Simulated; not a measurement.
Runs of the program on CrN. Symmetry: Pm-3m, No. 221, cubic system. The conventional cell has a = 2.606 Å, b = 2.606 Å, c = 2.606 Å, α = 90.00°, β = 90.00°, γ = 90.00°. Cr (site symmetry m-3m) is surrounded by 8 N at 2.26 Å. N (site symmetry m-3m) is surrounded by 8 Cr at 2.26 Å. The cell comes from a database or a generator and needn't be the stable form of this composition.

```tsv
task	level	U	fixed moment (μB)	k mesh	points for each segment of the path	hubbard projectors	double counting	pressure (GPa)	moment (μB)
single point	PBE	-	0.8	9 × 9 × 9	-	-	-	-29.4	0.80
band structure	PBE+U	Cr d U = 6 eV	-	10 × 10 × 10	14	ortho-atomic (the default)	fll (the default)	33.4	3.00
single point	PBE	-	3.8	9 × 9 × 9	-	-	-	(a)	3.80
single point	PBE	-	3.0	9 × 9 × 9	-	-	-	9.5	3.00
single point	PBE	-	4.5	9 × 9 × 9	-	-	-	42.8	4.50
```

Alike in all rows: potentials or basis built-in PAW; spin collinear, ferromagnetic start; cell as given; cutoff (eV) 420; smearing fermi-dirac 0.05 eV.

**Question.** Fill in the values left out.

**Answer.** (a) 25.4.

Caveats: a cell with one magnetic atom can't hold antiferromagnetic order, which such compounds often take; the total moment is fixed, so each spin has its own Fermi level (some runs); the thresholds are loose for stress (some runs); the pressure on the cell as given is tens of GPa (some runs); the magnetic or orbital state may not be the lowest (some runs).

Wall-clock times with 2 atoms in the input: PBE single point (4 runs), 1.4 to 1.9 s each; PBE+U band structure, 24 s. They ran on 2 threads of Arm Neoverse N1. Launch command: `dft run input.yaml --threads 2 --pin off --max-ram 5632MiB --backend cpu --events-out ev --progress --plain --runs-dir out`. Each time covers all that its run computed. The hosts were shared with other jobs. The program was a development build.
